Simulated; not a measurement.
All numbers below come from DFT PBE, scalar-relativistic, plane waves, PAW. All cells share a 420 eV cutoff and Γ-centred k meshes spaced at most about 0.3 Å⁻¹ (about 0.25 or finer for metals, 2π included). No spin polarisation.

Energies over the elements count from the elements' standard structures at the same level, with no fitted energy shifts.

These are static total energies at zero pressure. The comparison covers the computed candidates alone. An odd number of electrons in the primitive cell allows no gap without spin; a larger cell or a magnetic state could open one. The cell is a metal run without spin; a magnetic state may lie lower. The reference form of S is held partly by dispersion forces, which this level lacks.

A search for ScSiS3 gave 6 distinct relaxed structures. Coordination counts S atoms around Sc and Si (those within 1.25 times the shortest such distance or 1.15 times the sum of covalent radii, 1.27 where that leaves under three; the shortest distance is added where it exceeds 1.18 times the sum of covalent radii). Cells relaxed within their symmetry can be saddle points.

Question: What is the best candidate for ScSiS3?

Answer: The one with space group P4mm (No. 99), reached from: RbSeBr3 type (P4mm). It has a = 4.349 Å, c = 5.615 Å, 21.2 Å³/atom, no gap on the mesh. Sc is surrounded by 4 S at 2.58 Å; Si is surrounded by 1 S at 2.13 Å and 4 S at 2.31 Å; S on a site of symmetry 2mm has 2 Si at 2.31 Å and 2 Sc at 2.58 Å; S on a site of symmetry 4mm is surrounded by 1 Si at 2.13 Å. Its energy over the elements is −0.87 eV/atom. It lies below the elements, which doesn't yet make it stable against other compounds or structures. An observed structure of this formula, if there is one, may be missing.

```cif
data_structure
_symmetry_space_group_name_H-M 'P4mm'
_symmetry_Int_Tables_number 99
_cell_length_a 4.3489
_cell_length_b 4.3489
_cell_length_c 5.6147
_cell_angle_alpha 90.000
_cell_angle_beta 90.000
_cell_angle_gamma 90.000
_cell_volume 106.19
loop_
_atom_site_label
_atom_site_type_symbol
_atom_site_symmetry_multiplicity
_atom_site_Wyckoff_symbol
_atom_site_fract_x
_atom_site_fract_y
_atom_site_fract_z
_atom_site_occupancy
Sc1 Sc 1 b 0.50000 0.50000 0.15753 1
Si1 Si 1 a 0.00000 0.00000 0.54571 1
S1 S 2 c 0.00000 0.50000 0.40472 1
S2 S 1 a 0.00000 0.00000 0.92583 1
```

Question: How much higher is the P4/mmm structure with 20.8 Å³/atom and coordination Sc 2, Si 10 from 3.6 Å (reached from: random cell)?

Answer: 1.42 eV/atom. It has no gap on its mesh.

Question: How much higher is the P3m1 structure with 44.7 Å³/atom and coordination Sc 3, Si 3 (reached from: random cell)?

Answer: 0.38 eV/atom. It has no gap on its mesh.
